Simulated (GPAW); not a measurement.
# TiO (P4/mmm) in GPAW: single point with PBE

Aim: the single point of TiO with PBE.

All numbers are computed with GPAW 26.7.0; they aren't measurements. Logs are shortened: lines on timing, memory, paths and dates and some standing lists are left out, and cuts for length are marked. The log counts tension as positive stress, the text compression.

### 1 The crystal as given

The structure is tetragonal, space group P4/mmm (No. 123). The conventional cell has a = 3.009 Å, b = 3.009 Å, c = 3.680 Å, α = 90.00°, β = 90.00°, γ = 90.00°. Ti (site symmetry 4/mmm) is surrounded by 2 O at 1.84 Å. O (site symmetry 4/mmm) has 2 Ti at 1.84 Å as nearest neighbours.

The cell was built by a generator and needn't be a form met in nature.

### 2 Single point, PBE

run.py

```python
from ase.io import read
from gpaw import PW
from gpaw.dft import DFT

atoms = read('POSCAR')

dft = DFT(atoms,
          mode=PW(800),
          xc='PBE',
          kpts={'size': (9, 9, 7), 'gamma': True},
          occupations={'name': 'fermi-dirac', 'width': 0.05},
          nbands=19,
          convergence={'density': 1e-05, 'energy': 1e-05},
          maxiter=150,
          txt='gpaw.txt')
print(f'Energy: {dft.calculate_energy():.6f} eV')
print('Forces (eV/A):')
print(dft.calculate_forces().round(4))
print('Stress (eV/A^3):', dft.calculate_stress().round(6))
dft.write_gpw_file('gs.gpw')
```

POSCAR

```
TiO
1.0
    3.0093900000      0.0000000000      0.0000000000
    0.0000000000      3.0093900000      0.0000000000
    0.0000000000      0.0000000000      3.6804200000
Ti O
1 1
Direct
    0.0000000000      0.0000000000      0.0000000000
    0.0000000000      0.0000000000      0.5000000000
```

Potentials or basis: GPAW PAW data sets (gpaw-data 1.2.1), pw.

Started as:

```console
$ OMP_NUM_THREADS=1 python run.py
```

gpaw.txt:

```text
Diagonalizing LCAO Hamiltonian
Converting LCAO to pw mode
   .------.
  /|      |
 * |      |
 | |      |
 | |      |
 O .------.
 |/      /
 Ti-----*

Atoms  # Å, Bohr magnetons
|   | symbol |        x |        y |        z |    initial magnetic moments |
|---|--------|----------|----------|----------|-----------------------------|
| 0 |     Ti | 0.000000 | 0.000000 | 0.000000 | ( 0.0000,  0.0000,  0.0000) |
| 1 |      O | 0.000000 | 0.000000 | 1.840210 | ( 0.0000,  0.0000,  0.0000) |

Unit cell  # Å
| periodic |        x |        y |        z |  lengths |    angles |
|----------|----------|----------|----------|----------|-----------|
|      yes | 3.009390 | 0.000000 | 0.000000 | 3.009390 | 90.000000 |
|      yes | 0.000000 | 3.009390 | 0.000000 | 3.009390 | 90.000000 |
|      yes | 0.000000 | 0.000000 | 3.680420 | 3.680420 | 90.000000 |

Number of symmetries: 16
Symmetry operations  # r_c * U_cc + t_c -> r_c
|    | kind |            matrix            |
|----|------|------------------------------|
|  0 |  E   |  1, 0, 0,  0, 1, 0,  0, 0, 1 |
|  1 |  σ   |  1, 0, 0,  0, 1, 0,  0, 0,-1 |
|  2 |  σ   |  1, 0, 0,  0,-1, 0,  0, 0, 1 |
|  3 |  C2  |  1, 0, 0,  0,-1, 0,  0, 0,-1 |
|  4 |  σ   |  0, 1, 0,  1, 0, 0,  0, 0, 1 |
|  5 |  C2  |  0, 1, 0,  1, 0, 0,  0, 0,-1 |
|  6 |  C4  |  0, 1, 0, -1, 0, 0,  0, 0, 1 |
|  7 |  S4  |  0, 1, 0, -1, 0, 0,  0, 0,-1 |
|  8 |  C4  |  0,-1, 0,  1, 0, 0,  0, 0, 1 |
|  9 |  S4  |  0,-1, 0,  1, 0, 0,  0, 0,-1 |
| 10 |  σ   |  0,-1, 0, -1, 0, 0,  0, 0, 1 |
| 11 |  C2  |  0,-1, 0, -1, 0, 0,  0, 0,-1 |
| 12 |  σ   | -1, 0, 0,  0, 1, 0,  0, 0, 1 |
| 13 |  C2  | -1, 0, 0,  0, 1, 0,  0, 0,-1 |
| 14 |  C2  | -1, 0, 0,  0,-1, 0,  0, 0, 1 |
| 15 |  i   | -1, 0, 0,  0,-1, 0,  0, 0,-1 |

BZ-sampling:
  Number of BZ points: 567
  Number of IBZ points: 60

  Monkhorst-Pack size: [9, 9, 7]
  Monkhorst-Pack shift: [0, 0, 0]

K-points  # in reciprocal-cell coordinates
|     |                                coordinates |     weight |
|-----|--------------------------------------------|------------|
|   0 | (  0.00000000,   0.00000000,   0.00000000) | 0.00176367 |
|   1 | (  0.00000000,   0.00000000,   0.14285714) | 0.00352734 |
|   2 | (  0.00000000,   0.00000000,   0.28571429) | 0.00352734 |
|   3 | (  0.00000000,   0.00000000,   0.42857143) | 0.00352734 |
|   4 | (  0.11111111,   0.00000000,   0.00000000) | 0.00705467 |
|   5 | (  0.11111111,   0.00000000,   0.14285714) | 0.01410935 |
|   6 | (  0.11111111,   0.00000000,   0.28571429) | 0.01410935 |
|   7 | (  0.11111111,   0.00000000,   0.42857143) | 0.01410935 |
|   8 | (  0.11111111,   0.11111111,   0.00000000) | 0.00705467 |
|   9 | (  0.11111111,   0.11111111,   0.14285714) | 0.01410935 |
| ... |                                            |            |
|  59 | (  0.44444444,   0.44444444,   0.42857143) | 0.01410935 |

Plane wave coefficients: 1733
Cutoff: 800.0 eV

Spin-components: 1 (collinear spins)
Bands:           19
Projectors:      11
Spin-degeneracy: 2
Datatype:        complex128

Parallelization:
  kpt:    1
  domain: 1
  band:   1

Density:
  Valence electrons: 18.0
  Components: 1
  Grid points: [20 20 25]
  Charge: 0.0  # |e|

Potential:
  Grid points: [20 20 25]

species:
  Ti:
    name:    Titanium
    Z:       22.0
    valence: 12
    core:    10
    charge:  0.0  # [|e|]
    compensation charges:
      type: gauss
      rc: 0.38  # [Å]
      lmax: 2
    cutoffs:
      filter: 2.23  # [Å]
      core: 1.02  # [Å]
    projectors
    | kind |    occ | energy [eV] | rcut [Å] |
    |------|--------|-------------|----------|
    |   3s |  2.000 |     -62.623 |    1.270 |
    |   4s |  2.000 |      -4.466 |    1.270 |
    |   3p |  6.000 |     -38.862 |    1.058 |
    |   4p |  0.000 |      -1.466 |    1.058 |
    |   3d |  2.000 |      -4.258 |    1.058 |
    |    d |        |      22.953 |    1.058 |

    Using partial waves for Ti as LCAO basis

  O:
    name:    Oxygen
    Z:       8.0
    valence: 6
    core:    2
    charge:  0.0  # [|e|]
    compensation charges:
      type: gauss
      rc: 0.21  # [Å]
      lmax: 2
    cutoffs:
      filter: 1.17  # [Å]
      core: 0.83  # [Å]
    projectors
    | kind |    occ | energy [eV] | rcut [Å] |
    |------|--------|-------------|----------|
    |   2s |  2.000 |     -23.961 |    0.688 |
    |   2p |  4.000 |      -9.029 |    0.598 |
    |    s |        |       3.251 |    0.688 |
    |    p |        |      18.182 |    0.598 |
    |    d |        |       0.000 |    0.619 |

    Using partial waves for O as LCAO basis

Reference energy: -25264.866583  # eV

eigensolver:
  PPCG
  Converge bands: occupied
  niter=2

density mixing:
  MSR1-Mixer
  Pratt-step length: 0.05
  Maximum mixing coefficient: 0.75
  Old densities: 10
  SVD Regularization: 0.005
  Good broyden scale: 1.0
  Trust region scale: 1.0
  Backstep threshold: 4.0
  History deletion threshold: 6.0
  Fourier metric: weight=20.0, sigma=0.015

occupation numbers:
  Fermi-Dirac:
    width: 0.0500  # eV

poisson solver:
  ecut: 6400.0  # eV

xc functional:
  name: PBE with 2 nearest neighbor stencil

convergence criteria:
- Maximum integral of absolute [dens]ity change: 1e-05 electrons / valence electron
- Maximum [total energy] change in last 3 cyles: 1e-05 eV / valence electron
- Maximum integral of absolute [eigenst]ate change: 4e-08 eV^2 / valence electron
maximum number of iterations: 150

SCF iterations
|iter     | |      energy | eigst |  dens |
|---------|-|-------------|-------|-------|
|iter:   1| |  -17.167730 | -0.07 |       |
|iter:   2| |  -16.353668 | -2.05 | -0.92 |
|iter:   3| |  -14.941626 | -1.08 | -0.99 |
|iter:   4| |  -14.865679 | -2.30 | -1.44 |
|iter:   5| |  -14.861785 | -2.80 | -1.70 |
|iter:   6| |  -14.856903 | -3.39 | -2.08 |
|iter:   7| |  -14.857002 | -5.16 | -2.80 |
|iter:   8| |  -14.857026c| -5.91 | -3.28 |
|iter:   9| |  -14.857024c| -7.57c| -4.19 |
|iter:  10| |  -14.857024c| -7.81c| -4.87 |
|iter:  11| |  -14.857024c| -8.61c| -5.60c|
SCF steps: 11
Energy contributions relative to reference atoms: (reference = -25264.866583)

Energy contributions:
  Kinetic:          16.143848
  Coulomb:         -18.659698
  Zero:              0.274866
  External:          0.000000
  Xc:              -12.609285
  Entropy:          -0.013511
  Spinorbit:         0.000000
  ----------------------------
  Free energy:     -14.863780
  Extrapolated:    -14.857024

Forces  # eV/Ang
|       x |       y |       z |
|---------|---------|---------|
| 0.00000 | 0.00000 | 0.00000 |  # Ti   0
| 0.00000 | 0.00000 | 0.00000 |  # O    1

Stress tensor  # eV/Ang^3
|         x |         y |         z |
|-----------|-----------|-----------|
| -0.000303 |  0.000000 |  0.000000 |
|  0.000000 | -0.000303 |  0.000000 |
|  0.000000 |  0.000000 | -0.012877 |

Writing to gs.gpw (mode='')

  __  _  _
 | _ |_)|_||  |
 |__||  | ||/\| - 26.7.0

Input parameters:
  mode=PW(ecut=800.0),
  convergence={'density': 1e-05, 'energy': 1e-05},
  kpts=MonkhorstPack(size=(9, 9, 7), gamma=True),
  maxiter=150,
  nbands=19,
  occupations=Occupations(name='fermi-dirac', width=0.05),
  xc=XC(name='PBE')
# Writing to gs.gpw (mode='')
```

It took 15 s on 1 thread of Intel Xeon 6975P-C (Granite Rapids), shared host; peak memory 0.19 GiB.

Results:

* Free energy: -14.8638 eV
* Pressure: 0.7 GPa
* Band gap on the k mesh: none (metal or under the smearing width)

Levels at points of the mesh, in eV from the Fermi level:
```csv
k point,band 7,band 8,band 9,band 10,band 11,band 12
"(0.00, 0.00, 0.00)",-2.69,-1.85,-1.85,-0.55,1.99,1.99
```

Caveat: semilocal functionals often make such compounds metallic where correlation or magnetic order opens a gap, which also shifts bond lengths.
